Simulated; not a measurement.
# Re: the change of pressure and energy above lowest point with volume per atom

Equation of state of a cubic crystal from periodic Kohn-Sham density functional theory without spin; pressure corrected for the finite basis. The results are calculated, by a development build.

Cell of the first row (space group Fm-3m, No. 225):
```
CELL_PARAMETERS angstrom
0.00000 1.91820 1.91820
1.91820 0.00000 1.91820
1.91820 1.91820 0.00000
ATOMIC_POSITIONS crystal
Re 0.00000 0.00000 0.00000
```

Settings of every row: formula Re; structure type fcc; functional PBE; spin treatment none; k mesh 16x16x16; occupation method fermi-dirac; occupation width 0.061225619 eV; wave cutoff 700 eV; datasets hard PAW; density cutoff ratio 4.

Limits: a cubic model structure, not a phase known at ambient conditions; modest k-mesh, values are not fully converged in k; the SCF threshold is loose for a stress in some rows; no spin-orbit coupling, which can matter with elements this heavy.

| row | volume per atom (Å³) | pressure (GPa) | energy above lowest point (meV/atom) |
| --- | --- | --- | --- |
| 1 | 14.117 | 25.334 | 66.05 |
| 2 | 14.417 | 15.788 | 27.67 |
| 3 | 14.718 | 7.231 | 6.24 |
| 4 | 15.018 | -0.433 | 0 |
| 5 | 15.319 | -7.293 | 7.36 |
| 6 | 15.619 | ? | ? |
| 7 | 15.919 | -18.912 | 57.3 |

Question: what pressure and energy above lowest point should row 6 give?

Worked fit of pressure. Take u = (V_r/V)^(2/3) − 1 with V_r = 14.868 Å³ an atom, which is twice the finite (Eulerian) strain; such expansions in the strain, on which the Birch-Murnaghan equation of state is built, carry the rest volume and the bulk modulus. The shown rows have u = 0.03516, 0.02075, 0.00678, -0.00667, -0.01972, -0.04451. Least squares give pressure = 3.2931 + 568.321 × u + 1618.24 × u² + 1305 × u³ GPa; a parabola predicts inner rows, each left out in turn, worse (root mean square 0.027 against 0.013 GPa). The rows lie off it by 0.002, -0.006, 0.010, -0.007, 0.002, 0.000 (root mean square 0.0057 GPa). The pressure vanishes at u = -0.0059, or V = 15 Å³ an atom, and there the bulk modulus at fixed shape and fractions is B = −V dP/dV = (2/3)(1 + u) dP/du = 364 GPa. The withheld row has u = -0.03232, so the fit gives 3.2931 + 568.321 × (-0.03232) + 1618.24 × (-0.03232)² + 1305 × (-0.03232)³ = -13.429 GPa.

The calculation gave -13.428 GPa. The fit lies 0.001 GPa (0.0023 % of the column's range) below it, one unit of the last digit.

Worked fit of energy above lowest point. Take u = (V_r/V)^(2/3) − 1 with V_r = 14.868 Å³ an atom, which is twice the finite (Eulerian) strain; such expansions in the strain, on which the Birch-Murnaghan equation of state is built, carry the rest volume and the bulk modulus. The shown rows have u = 0.03516, 0.02075, 0.00678, -0.00667, -0.01972, -0.04451. Least squares give energy above lowest point = 1.318 + 457.97 × u + 38984.2 × u² + 9864 × u³ meV/atom; a parabola predicts inner rows, each left out in turn, worse (root mean square 0.19 against 0.038 meV/atom). The rows lie off it by 0.01, -0.02, 0.02, 0.01, -0.01, 0.00. Its lowest point lies at u = -0.0059, or V = 15 Å³ an atom, and the curvature there gives the bulk modulus at fixed shape and fractions, B = (4/9)(1 + u)² E″(u)/V = 364 GPa. The withheld row has u = -0.03232, so the fit gives 1.318 + 457.97 × (-0.03232) + 38984.2 × (-0.03232)² + 9864 × (-0.03232)³ = 26.91 meV/atom.

The calculation gave 26.89 meV/atom. The fit lies 0.02 meV/atom (0.03 % of the column's range) above it; its largest miss of a shown row is 0.02 meV/atom.
